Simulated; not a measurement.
**A free layer of ZnSe**

One table from this session's results is given with a row withheld; the runs are named, their logs left out.

Method: DFT PBE+D3(BJ), scalar-relativistic, plane waves, PAW.

1 further run of the same task is left out (set aside as unsound or not needed).

### The structure to begin with

It takes space group P3m1 (No. 156, trigonal). Conventional cell: a = 4.065 Å, b = 4.065 Å, c = 28.000 Å, α = 90.00°, β = 90.00°, γ = 120.00°. Zn (site symmetry 3m) is surrounded by 3 Se at 2.36 Å. Around Se (site symmetry 3m) lie 3 Zn at 2.36 Å.

Coordinates:

```
CELL_PARAMETERS angstrom
4.06490 0.00000 0.00000
-2.03245 3.52030 0.00000
0.00000 0.00000 28.00000
ATOMIC_POSITIONS crystal
Zn 0.33333 0.66667 0.50462
Se 0.66667 0.33333 0.49538
```

This is the layer as relaxed in an earlier run (-8789.3212 eV a cell), gap on the mesh 1.88 eV, ionisation potential 5.62 eV (top face), 6.17 eV (bottom face), electron affinity 3.74 eV (top face), 4.28 eV (bottom face).

Set-up of the first run:

Along c the cell is not periodic, so the sheet has no images above or below.

Input file input.yaml:

```yaml
crystal:
  lattice:
    - [4.0648976464, 0.0, 0.0]
    - [-2.0324488232, 3.5203046256, 0.0]
    - [0.0, 0.0, 28.0]
  atoms:
    - { symbol: Zn, position: [0.3333333333, 0.6666666667, 0.5046207176] }
    - { symbol: Se, position: [0.6666666667, 0.3333333333, 0.4953792824] }
  periodic: [true, true, false]
basis:
  ecutwfc: 420
kpoints:
  mp_grid: { grid: [9, 9, 1] }
  band_path:
    path:
      - [0, 0, 0]
      - [0.5, 0, 0]
      - [0.333333333333, 0.333333333333, 0]
      - [0, 0, 0]
    npoints: 16
hamiltonian:
  xc: pbe
  dispersion: d3bj
scf:
  occupations: { method: gaussian, width: 0.02 }
output:
  forces: true
  stress: true
  eigenvalues: true
  populations: true
  dos: { projected: true, de: 0.02, nscf_kmesh: { grid: [18, 18, 1] } }
  bader: true
```

Among the steps run: Electronic structure of the layer; Biaxial strain: +2 %; -2 % Biaxial strain; +4 % Biaxial strain; Biaxial strain: -4 %; Biaxial strain: +7 %.

One of the session's tables, all rows but one given; the rest of the session is left out.

It belongs to the step «Response to biaxial strain». 

| strain (%) | energy (meV/cell) | thickness (Å) |
| --- | --- | --- |
| -4 | 87.3 | 0.527 |
| -2 | ? | ? |
| 0 | 0.0 | 0.259 |
| +2 | 20.9 | 0.017 |
| +4 | 85.1 | 0.010 |
| +7 | 250.7 | 0.019 |

Estimate the missing values for strain (%) = -2.

Worked estimate for «energy (meV/cell)». A straight line through the neighbours (-4, 87.3) and (0, 0.0) gives 87.3 + (0.0 − 87.3) × (-2 + 4) / (0 + 4) = 43.6; a parabola fitted to 3 rows on both sides gives 22.1.

The run gave: energy (meV/cell): 21.5; thickness (Å): 0.398. In «energy (meV/cell)» the line misses by +22.1 and the parabola by +0.6.

Limits of these values: Warnings in the runs' records: stress scf threshold loose.

Cost: 8 of the runs behind this (inputs of 2 atoms) took 35 to 97 s of wall time each (median 45 s), on one thread of Arm Neoverse V2 (where recorded). For example: PBE+D3(BJ) relaxation (5 runs), 35 to 53 s each; PBE+D3(BJ) single point, 54 s; PBE+D3(BJ) cell relaxation, 97 s. Launch command of the longest: `dft run input.yaml --threads 1 --pin off --max-ram 2560MiB --backend cpu --events-out ev --progress --plain --runs-dir out`. This isn't a like-for-like benchmark. Some hosts were shared, and the program was a development build.
